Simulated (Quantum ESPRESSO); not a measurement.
# C(111), H on both faces, 5 bilayers against a metal electrode: a series in the charge of the slab, part 2 of 4

Wanted: a table for C(111), H on both faces, 5 bilayers against a metal electrode against the charge of the slab, and what can be fitted to it.

Quantum ESPRESSO 7.5; plane-wave DFT, PBE, GBRV ultrasoft pseudopotentials.

So far. Step 2 (Relaxing cell and ions of the reference):  The last row is no step: it is a fresh SCF in the final cell with a new plane-wave basis, -0 meV from the row before.

## 3. Relaxation with pw.x of the reference

What the set-up leaves free in this member is relaxed.

System of this step: C(111), H on both faces, 5 bilayers. The cell holds 12 atoms: 2 H and 10 C. Its edges and angles: a = 2.525 Å, b = 2.525 Å, c = 26.011 Å, α = 90.0°, β = 90.0°, γ = 120.0°. It derives from C. Vacuum lies along c.

Contents of ref.relax.in:

```
&control
  prefix = 'ref.relax'
  outdir = './out'
  pseudo_dir = './pseudo'
  nstep = 40
  forc_conv_thr = 0.001
  calculation = 'relax'
/
&system
  ibrav = 0
  nat = 12
  ntyp = 2
  ecutwfc = 40
  ecutrho = 200
  occupations = 'smearing'
  smearing = 'fd'
  degauss = 0.004
/
&electrons
  conv_thr = 1e-08
  mixing_beta = 0.4
  electron_maxstep = 120
  mixing_mode = 'local-TF'
/
&ions
/
ATOMIC_SPECIES
  H   1.0080  h_pbe_v1.4.uspp.F.UPF
  C   12.0110  c_pbe_v1.2.uspp.F.UPF
CELL_PARAMETERS angstrom
  2.52546400400000 0.00000000000000 0.00000000000000
  -1.26273200200000 2.18711598395179 0.00000000000000
  0.00000000000000 0.00000000000000 26.01092138234408
ATOMIC_POSITIONS crystal
  H   0.000000000000 0.000000000000 0.288463236409
  C   0.000000000000 0.000000000000 0.331540413046
  C   0.333333333300 0.666666666700 0.351359187981
  C   0.333333333300 0.666666666700 0.410815512789
  C   0.666666666700 0.333333333300 0.430634287725
  C   0.666666666700 0.333333333300 0.490090612532
  C   0.000000000000 0.000000000000 0.509909387468
  C   0.000000000000 0.000000000000 0.569365712275
  C   0.333333333300 0.666666666700 0.589184487211
  C   0.333333333300 0.666666666700 0.648640812019
  C   0.666666666700 0.333333333300 0.668459586954
  H   0.666666666700 0.333333333300 0.711536763591
K_POINTS automatic
  12 12 1 0 0 0
```

Launch:

```sh
$ OMP_NUM_THREADS=1 mpirun -n 4 pw.x -nk 4 -in ref.relax.in > ref.relax.out
```

Log:

```text
[banner, memory and clock lines left out]
Program PWSCF v.7.5 starts

          URL

     Message from routine setup:
     using ibrav=0 with symmetry is DISCOURAGED, use correct ibrav instead

     G-vector sticks info

     bravais-lattice index     =            0
     lattice parameter (alat)  =       4.7724  a.u.
     unit-cell volume          =     969.5391 (a.u.)^3
     number of atoms/cell      =           12
     number of atomic types    =            2
     number of electrons       =        42.00
     number of Kohn-Sham states=           25
     kinetic-energy cutoff     =      40.0000  Ry
     charge density cutoff     =     200.0000  Ry
     scf convergence threshold =      1.0E-08
     mixing beta               =       0.4000
     number of iterations used =            8  local-TF  mixing
     energy convergence thresh.=      1.0E-04
     force convergence thresh. =      1.0E-03
     Exchange-correlation= SLA  PW   PBE  PBE
                           (   1   4   3   4   0   0   0)
     nstep                     =           40

     celldm(1)=   4.772435  celldm(2)=   0.000000  celldm(3)=   0.000000
     celldm(4)=   0.000000  celldm(5)=   0.000000  celldm(6)=   0.000000

     crystal axes: (cart. coord. in units of alat)
               a(1) = (   1.000000   0.000000   0.000000 )
               a(2) = (  -0.500000   0.866025   0.000000 )
               a(3) = (   0.000000   0.000000  10.299462 )

     reciprocal axes: (cart. coord. in units 2 pi/alat)
               b(1) = (  1.000000  0.577350 -0.000000 )
               b(2) = (  0.000000  1.154701  0.000000 )
               b(3) = (  0.000000 -0.000000  0.097092 )

     PseudoPot. # 1 for H  read from file:
     ./pseudo/h_pbe_v1.4.uspp.F.UPF
     Pseudo is Ultrasoft, Zval =  1.0
     Generated by new atomic code, or converted to UPF format
     Using radial grid of  615 points,  2 beta functions with:
                l(1) =   0
                l(2) =   0
     Q(r) pseudized with  8 coefficients,  rinner =    0.700

     PseudoPot. # 2 for C  read from file:
     ./pseudo/c_pbe_v1.2.uspp.F.UPF
     Pseudo is Ultrasoft + core correction, Zval =  4.0
     Generated by new atomic code, or converted to UPF format
     Using radial grid of  721 points,  4 beta functions with:
                l(1) =   0
                l(2) =   0
                l(3) =   1
                l(4) =   1
     Q(r) pseudized with  8 coefficients,  rinner =    1.100   1.100   1.100

     atomic species   valence    mass     pseudopotential
     H                 1.00     1.00800     H ( 1.00)
     C                 4.00    12.01100     C ( 1.00)

     12 Sym. Ops., with inversion, found ( 6 have fractional translation)

   Cartesian axes

     site n.     atom                  positions (alat units)
         1        H      tau(   1) = (   0.0000000   0.0000000   2.9710162  )
         2        C      tau(   2) = (   0.0000000   0.0000000   3.4146880  )
         3        C      tau(   3) = (  -0.0000000   0.5773503   3.6188107  )
         4        C      tau(   4) = (  -0.0000000   0.5773503   4.2311789  )
         5        C      tau(   5) = (   0.5000000   0.2886751   4.4353016  )
         6        C      tau(   6) = (   0.5000000   0.2886751   5.0476698  )
         7        C      tau(   7) = (   0.0000000   0.0000000   5.2517925  )
         8        C      tau(   8) = (   0.0000000   0.0000000   5.8641607  )
         9        C      tau(   9) = (  -0.0000000   0.5773503   6.0682834  )
        10        C      tau(  10) = (  -0.0000000   0.5773503   6.6806516  )
        11        C      tau(  11) = (   0.5000000   0.2886751   6.8847743  )
        12        H      tau(  12) = (   0.5000000   0.2886751   7.3284461  )

     number of k points=    19  Fermi-Dirac smearing, width (Ry)=  0.0040
                       cart. coord. in units 2pi/alat
        k(    1) = (   0.0000000   0.0000000   0.0000000), wk =   0.0138889
        k(    2) = (   0.0000000   0.0962250   0.0000000), wk =   0.0833333
        k(    3) = (   0.0000000   0.1924501   0.0000000), wk =   0.0833333
        k(    4) = (   0.0000000   0.2886751   0.0000000), wk =   0.0833333
        k(    5) = (   0.0000000   0.3849002   0.0000000), wk =   0.0833333
        k(    6) = (   0.0000000   0.4811252   0.0000000), wk =   0.0833333
        k(    7) = (   0.0000000  -0.5773503   0.0000000), wk =   0.0416667
        k(    8) = (   0.0833333   0.1443376   0.0000000), wk =   0.0833333
        k(    9) = (   0.0833333   0.2405626   0.0000000), wk =   0.1666667
        k(   10) = (   0.0833333   0.3367877   0.0000000), wk =   0.1666667
        k(   11) = (   0.0833333   0.4330127   0.0000000), wk =   0.1666667
        k(   12) = (   0.0833333   0.5292377   0.0000000), wk =   0.1666667
        k(   13) = (   0.1666667   0.2886751   0.0000000), wk =   0.0833333
        k(   14) = (   0.1666667   0.3849002   0.0000000), wk =   0.1666667
        k(   15) = (   0.1666667   0.4811252   0.0000000), wk =   0.1666667
        k(   16) = (   0.1666667   0.5773503   0.0000000), wk =   0.0833333
        k(   17) = (   0.2500000   0.4330127   0.0000000), wk =   0.0833333
        k(   18) = (   0.2500000   0.5292377   0.0000000), wk =   0.1666667
        k(   19) = (   0.3333333   0.5773503   0.0000000), wk =   0.0277778

     Dense  grid:    46325 G-vectors     FFT dimensions: (  24,  24, 225)

     Smooth grid:    33317 G-vectors     FFT dimensions: (  24,  24, 200)

     Initial potential from superposition of free atoms

     starting charge      41.9996, renormalised to      42.0000

     negative rho (up, down):  3.838E-04 0.000E+00
     Starting wfcs are   42 randomized atomic wfcs

     per-process dynamical memory:    44.7 Mb

     Self-consistent Calculation

     iteration #  1     ecut=    40.00 Ry     beta= 0.40
     Davidson diagonalization with overlap
     ethr =  1.00E-02,  avg # of iterations =  2.4

     negative rho (up, down):  3.686E-07 0.000E+00

     total energy              =    -117.33688530 Ry
     estimated scf accuracy    <       0.81912892 Ry

     iteration #  2     ecut=    40.00 Ry     beta= 0.40
     Davidson diagonalization with overlap
     ethr =  1.95E-03,  avg # of iterations =  1.0

     total energy              =    -117.15196501 Ry
     estimated scf accuracy    <       0.45805123 Ry

     iteration #  3     ecut=    40.00 Ry     beta= 0.40
     Davidson diagonalization with overlap
     ethr =  1.09E-03,  avg # of iterations =  4.4

     total energy              =    -117.19915217 Ry
     estimated scf accuracy    <       0.05330147 Ry

[...]
Davidson diagonalization with overlap
     ethr =  3.59E-10,  avg # of iterations =  2.1

     negative rho (up, down):  1.649E-04 0.000E+00

     total energy              =    -117.18711236 Ry
     estimated scf accuracy    <       0.00000010 Ry

     iteration #  5     ecut=    40.00 Ry     beta= 0.40
     Davidson diagonalization with overlap
     ethr =  2.46E-10,  avg # of iterations =  1.3

     negative rho (up, down):  1.634E-04 0.000E+00

     total energy              =    -117.18711236 Ry
     estimated scf accuracy    <       0.00000007 Ry

     iteration #  6     ecut=    40.00 Ry     beta= 0.40
     Davidson diagonalization with overlap
     ethr =  1.67E-10,  avg # of iterations =  2.0

     negative rho (up, down):  1.613E-04 0.000E+00

     total energy              =    -117.18711236 Ry
     estimated scf accuracy    <       0.00000005 Ry

     iteration #  7     ecut=    40.00 Ry     beta= 0.40
     Davidson diagonalization with overlap
     ethr =  1.09E-10,  avg # of iterations =  2.0

     negative rho (up, down):  1.614E-04 0.000E+00

     total energy              =    -117.18711236 Ry
     estimated scf accuracy    <       0.00000002 Ry

     iteration #  8     ecut=    40.00 Ry     beta= 0.40
     Davidson diagonalization with overlap
     ethr =  4.87E-11,  avg # of iterations =  1.0

     negative rho (up, down):  1.601E-04 0.000E+00

     total energy              =    -117.18711236 Ry
     estimated scf accuracy    <       0.00000002 Ry

     iteration #  9     ecut=    40.00 Ry     beta= 0.40
     Davidson diagonalization with overlap
     ethr =  4.04E-11,  avg # of iterations =  2.6

     negative rho (up, down):  1.592E-04 0.000E+00

     total energy              =    -117.18711236 Ry
     estimated scf accuracy    <          4.8E-09 Ry

     iteration # 10     ecut=    40.00 Ry     beta= 0.40
     Davidson diagonalization with overlap
     ethr =  1.14E-11,  avg # of iterations =  1.7

     negative rho (up, down):  1.589E-04 0.000E+00

     total energy              =    -117.18711236 Ry
     estimated scf accuracy    <          4.7E-09 Ry

     iteration # 11     ecut=    40.00 Ry     beta= 0.40
     Davidson diagonalization with overlap
     ethr =  1.12E-11,  avg # of iterations =  2.0

     negative rho (up, down):  1.590E-04 0.000E+00

     total energy              =    -117.18711236 Ry
     estimated scf accuracy    <          9.5E-10 Ry

     iteration # 12     ecut=    40.00 Ry     beta= 0.40
     Davidson diagonalization with overlap
     ethr =  2.26E-12,  avg # of iterations =  3.9

     negative rho (up, down):  1.593E-04 0.000E+00

     total energy              =    -117.18711236 Ry
     estimated scf accuracy    <          5.5E-09 Ry

     iteration # 13     ecut=    40.00 Ry     beta= 0.40
     Davidson diagonalization with overlap
     ethr =  2.26E-12,  avg # of iterations =  2.9

     negative rho (up, down):  1.601E-04 0.000E+00

     total energy              =    -117.18711236 Ry
     estimated scf accuracy    <          6.4E-10 Ry

     iteration # 14     ecut=    40.00 Ry     beta= 0.40
     Davidson diagonalization with overlap
     ethr =  1.52E-12,  avg # of iterations =  2.4

     negative rho (up, down):  1.612E-04 0.000E+00

     End of self-consistent calculation

          k = 0.0000 0.0000 0.0000 (  4155 PWs)   bands (ev):

   -17.7064 -17.0759 -16.0323 -14.6341 -13.0848  -9.2405  -7.4090  -4.9616
    -2.2856   0.2892   0.8211   0.8211   1.2042   1.2042   1.8089   1.8089
     2.3960   2.5410   2.5410   3.1904   3.1904   5.9422   5.9970   6.8720
     7.6874

          k = 0.0000 0.0962 0.0000 (  4141 PWs)   bands (ev):

   -17.5364 -16.9072 -15.8659 -14.4716 -12.9284  -9.0866  -7.2682  -4.8444
    -2.2091  -0.0330   0.2545   0.4140   0.4352   0.8519   1.0465   1.5018
     1.7707   2.2620   2.2745   2.5344   2.9466   6.1182   6.1453   7.0556
     7.8902

          k = 0.0000 0.1925 0.0000 (  4110 PWs)   bands (ev):

   -17.0284 -16.4029 -15.3689 -13.9866 -12.4622  -8.6394  -6.8637  -4.5223
    -2.1764  -1.9065  -1.4999  -0.8749  -0.4054   0.0086   0.0536   0.3683
     0.7669   0.7802   1.6041   2.0578   2.3187   6.5964   6.6208   7.6350
     8.4358

          k = 0.0000 0.2887 0.0000 (  4116 PWs)   bands (ev):

   -16.1885 -15.5700 -14.5494 -13.1893 -11.6979  -7.9725  -6.2997  -4.5563
    -3.9637  -3.8467  -3.0548  -2.0800  -1.7469  -1.2891  -1.1505  -0.8062
    -0.0548   0.2096   0.8241   1.5146   1.5693   7.3409   7.3708   8.4288
     8.6381

          k = 0.0000 0.3849 0.0000 (  4140 PWs)   bands (ev):

   -15.0309 -14.4247 -13.4288 -12.1101 -10.6782  -7.5982  -6.9247  -6.1550
    -5.6065  -4.9187  -4.2520  -3.6241  -2.7814  -2.0065  -1.6265  -1.5115
    -0.7403  -0.2237   0.1610   0.9021   0.9233   7.8630   8.2942   8.6968
     9.1673

          k = 0.0000 0.4811 0.0000 (  4144 PWs)   bands (ev):

   -13.5930 -13.0182 -12.0975 -10.9538  -9.8354  -8.7896  -8.5116  -7.9902
    -6.8312  -5.6210  -4.9495  -3.8124  -2.7700  -2.4637  -2.1451  -1.9630
    -1.1822  -0.6719  -0.2700   0.4443   0.5010   8.0284   8.7741   9.1593
     9.6302

          k = 0.0000-0.5774 0.0000 (  4160 PWs)   bands (ev):

   -12.1686 -12.0317 -11.6226 -10.9576 -10.0315  -9.5196  -8.7370  -8.5115
    -7.4039  -7.2992  -3.8746  -3.7812  -3.1290  -2.6201  -2.4003  -2.1175
    -1.3338  -0.8501  -0.4183   0.2778   0.3553   8.3561   8.5896   8.9256
     9.6540

          k = 0.0833 0.1443 0.0000 (  4127 PWs)   bands (ev):

   -17.1974 -16.5707 -15.5342 -14.1478 -12.6170  -8.7856  -6.9949  -4.6231
    -2.0926  -1.1543  -0.9341  -0.5924  -0.0900   0.2323   0.2327   0.6363
     0.9913   1.3086   1.7822   1.9833   2.5245   6.4590   6.4596   7.4447
     8.2809

          k = 0.0833 0.2406 0.0000 (  4119 PWs)   bands (ev):

   -16.5233 -15.9019 -14.8757 -13.5062 -12.0011  -8.2206  -6.4961  -4.2818
    -3.1623  -2.8239  -2.2087  -1.9189  -1.4739  -1.0647  -0.8106  -0.3755
     0.0964   0.4492   0.5604   1.2641   2.0819   7.0898   7.1076   8.2522
     8.9220

          k = 0.0833 0.3368 0.0000 (  4144 PWs)   bands (ev):

   -15.5239 -14.9118 -13.9037 -12.5641 -11.1018  -7.5803  -6.1521  -5.4117
    -4.9248  -4.0802  -3.9568  -2.9563  -2.6749  -2.0265  -1.5177  -1.4631
    -1.1087  -0.2831   0.1598   0.5630   1.4389   7.9268   7.9990   8.8592
     9.4764

          k = 0.0833 0.4330 0.0000 (  4151 PWs)   bands (ev):

   -14.2216 -13.6278 -12.6580 -11.3885 -10.0327  -8.0344  -7.8015  -6.9830
    -5.8839  -5.3264  -4.6056  -4.0747  -2.8498  -2.6689  -2.4395  -1.8826
    -1.5401  -0.8267  -0.2821   0.0235   0.7654   8.3775   8.9564   9.4266
     9.8148

          k = 0.0833 0.5292 0.0000 (  4156 PWs)   bands (ev):

   -12.6932 -12.1831 -11.4767 -10.7446  -9.8508  -9.1465  -8.8078  -8.0710
    -7.6337  -6.4526  -4.3587  -3.4987  -3.2004  -3.0338  -2.7048  -2.3150
    -1.8634  -0.9992  -0.7704  -0.0948   0.2701   8.6305   9.3344   9.6072
    10.0321

          k = 0.1667 0.2887 0.0000 (  4129 PWs)   bands (ev):

   -15.6893 -15.0754 -14.0637 -12.7180 -11.2468  -7.6337  -6.0572  -4.5723
    -4.1776  -4.1059  -3.3946  -3.3321  -2.6477  -2.1246  -1.4585  -1.4241
    -1.1508  -0.5299  -0.5097   0.4065   1.6475   7.8802   7.9042   9.2906
     9.8427

          k = 0.1667 0.3849 0.0000 (  4130 PWs)   bands (ev):

   -14.5421 -13.9416 -12.9566 -11.6555 -10.2439  -7.4722  -6.7114  -6.0113
    -5.3824  -4.9003  -4.5044  -4.1088  -3.3708  -3.0530  -2.6844  -2.2057
    -1.9156  -1.4763  -1.0016  -0.0971   0.9299   8.7694   8.8820   9.7996
    10.6030

          k = 0.1667 0.4811 0.0000 (  4146 PWs)   bands (ev):

   -13.1219 -12.5550 -11.6494 -10.5275  -9.4188  -8.4563  -8.3009  -7.6821
    -6.6819  -5.6914  -4.7336  -4.2495  -3.8087  -3.7058  -3.2134  -2.6447
    -2.1291  -1.9232  -1.2258  -0.5920   0.1825   9.0672   9.7610  10.3987
    11.1297

          k = 0.1667 0.5774 0.0000 (  4160 PWs)   bands (ev):

   -11.7198 -11.5891 -11.1924 -10.5448  -9.6181  -9.1269  -8.5338  -8.0980
    -7.2472  -7.0363  -4.5741  -4.3064  -4.1692  -3.2981  -3.1032  -2.8536
    -2.5615  -1.8586  -1.5088  -0
[key lines of the parts left out:]
the Fermi energy is     4.3346 ev
convergence has been achieved in  13 iterations
```

Elapsed: 3.5 min, on 4 MPI ranks of Arm Neoverse V1, shared host; peak memory 0.36 GiB.

The steps of the relaxation:

```
step  energy less that of the first step (eV)  largest force (eV/Å)
   1                                   0.0000                0.9380
   2                                  -0.0200                0.4139
   3                                  -0.0265                0.0899
   4                                  -0.0275                0.0750
   5                                  -0.0279                0.0375
   6                                  -0.0280                0.0362
   7                                  -0.0282                0.0377
   8                                  -0.0285                0.0354
   9                                  -0.0287                0.0229
```

The atoms that moved most (Å):

```
atom     dx     dy      dz  length
 H12  0.000  0.000  -0.026   0.026
  H1  0.000  0.000   0.026   0.026
 C11  0.000  0.000  -0.019   0.019
  C2  0.000  0.000   0.019   0.019
 C10  0.000  0.000   0.009   0.009
  C3  0.000  0.000  -0.009   0.009
```

The relaxation lowers the energy by 2 meV an atom.

Read from the output:

- free energy: -1594.4121 eV
- Fermi energy: 4.333 eV

[end of part 2 of 4]

[Logs are printed without paths, hosts, clocks, repeated set-up lines and the standing remarks that a program may print on its own settings, such as how far it seeks lower states.]

[Hosts, paths, dates, database ids (printed as entryN), source tags and the programs' standing remarks are cut or masked in the printed files.]

[Maps of the electrostatic potential energy from the unnamed code leave out the sawtooth potential of an applied field or a dipole correction, so their vacuum need not be flat; planar profiles and work functions include it.]
